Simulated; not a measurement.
Trial structures of TbO: starts and ends

These are results of an electronic-structure code, DFT PBE, scalar-relativistic, plane waves, PAW, and for the lanthanide a 4f-in-core norm-conserving potential, not measurements. All cells share a 690 eV cutoff and Γ-centred k meshes spaced at most about 0.3 Å⁻¹ (about 0.25 or finer for metals, 2π included). No spin polarisation in the final relaxations.

Each guess was relaxed in cell and atoms at zero pressure, within the symmetry of its start. These are static total energies at zero pressure. Coordination counts O atoms around Tb (those within 1.25 times the shortest such distance or 1.15 times the sum of covalent radii, 1.27 where that leaves under three).

```csv
guess,made from,start group,V start (Å³/atom),end group,V end (Å³/atom),coordination at the end,gap on mesh (eV),E over the lowest end (meV/atom)
1,YbSi type,Cmcm,21.3,Cmcm,17.7,Tb 5,0,29
2,DyHg type,Pm-3m,16.6,Pm-3m (caesium chloride),13.2,Tb 8,0,612
3,TbSm type,P-6m2,22.4,?,?,?,?,?
4,MgSe type,Fm-3m,15.7,Fm-3m (rock salt),14.2,Tb 6,0,0
```

Guess 3 as it starts:

```
Tb O
1.0
     3.18680    0.00000    0.00000
    -1.59340    2.75985    0.00000
     0.00000    0.00000    5.08672
Tb O
1 1
Direct
  0.66667 0.33333 0.00000
  0.00000 0.00000 0.50000
```

Question: Fill in the missing row: what does this guess relax into, and where does it rank?

Answer: It ends in the tungsten carbide type, space group P-6m2 (No. 187), with a = 3.286 Å, c = 3.124 Å, 14.6 Å³/atom and no gap; its coordination is Tb 6. It lies 263 meV/atom over the lowest end, above guess 1 and below guess 2. Counting O atoms around Tb, this end and the lowest (guess 4) both have Tb 6.

```xyz
2
Lattice="3.2862 0.0000 0.0000 -1.6431 2.8459 0.0000 0.0000 0.0000 3.1244" Properties=species:S:1:pos:R:3 pbc="T T T"
Tb    1.6431    0.9486    0.0000
O     0.0000    0.0000    1.5622
```

Formation energies are uncorrected and refer to the elements' standard structures at the same level (O₂ as a molecule).

Question: Is the lowest end bound against the elements?

Answer: Yes: its formation energy is −2.76 eV/atom. A negative formation energy is needed for stability but isn't enough: competing phases decide.

In Fm-3m, P-6m2, Pm-3m an odd number of valence electrons (the lanthanide is held trivalent, its 4f shell in the core) allows no gap without spin; another valence of the lanthanide, a larger cell or a magnetic state could open one. A magnetic state wasn't ruled out in cells without spin, among them P-6m2. Cells relaxed within their symmetry can be saddle points. A lower structure may well exist outside this small set. Some structure types and database cells were kept out of the candidates from the start, so a known form may be missing.

The lanthanide is trivalent by construction, without f bands, f moments or other valences. The reference runs of the other elements, and any phases without the lanthanide, used 420 eV, which shifts energies against them by under 10 meV/atom. The lanthanide's reference is the lowest of its hcp, dhcp and fcc cells.

Cost: 4 of the runs behind this (PBE cell relaxation; inputs of 2 to 4 atoms) took 48 s to 10 min of wall time each, on one thread of Arm Neoverse V1. Launch command: `dft run input.yaml --threads 1 --pin off --max-ram 2560MiB --backend cpu --events-out ev --progress --plain --runs-dir out`. The hosts were shared with other jobs. The program was a development build.
